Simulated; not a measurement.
# Two states of GdHO₂

```
Gd O H
1.0
     1.69280    2.93201    0.00000
    -3.38560    3.90935    5.06495
     1.69280    0.97733    5.06495
Gd O H
2 4 2
Direct
  0.00000 0.00000 0.00000
  0.50000 0.50000 0.50000
  0.08875 0.30375 0.51875
  0.58875 0.80375 0.01875
  0.36310 0.21230 0.06150
  0.86310 0.71230 0.56150
  0.26455 0.24515 0.22575
  0.76455 0.74515 0.72575
```

Method: PBE, with U_eff = 4.27 eV on Gd f (all-electron-ortho-atomic projectors); PAW, plane waves to 420 eV, 6×6×6 Γ-centred mesh, fermi-dirac occupations (width 0.1 eV), atoms fixed.

State A: Gd1 up, Gd2 down (collinear spin). State B: Gd1 up, Gd2 up (collinear spin).

Task: Compare the two self-consistent states.

Result: They are level within 1 meV an atom.

```tsv
state	free energy (meV/atom)	largest moment in a small sphere (μB)	net moment (μB/cell)	gap on mesh (eV)	pressure (GPa)	largest force (eV/Å)
A	0.0	6.76	0.00	5.04	14.5	1.29
B	0.7	6.77	14.00	4.77	14.6	1.29
```

Origin: a known structure type with other elements, at an estimated volume, so it need not be a known compound. Caveats: atoms or cell far from equilibrium.

Of two timed runs behind this (inputs of 8 atoms), the shorter took 3.4 min of wall time and the longer 4.2 min, on one thread (processor not recorded). The program was a development build.
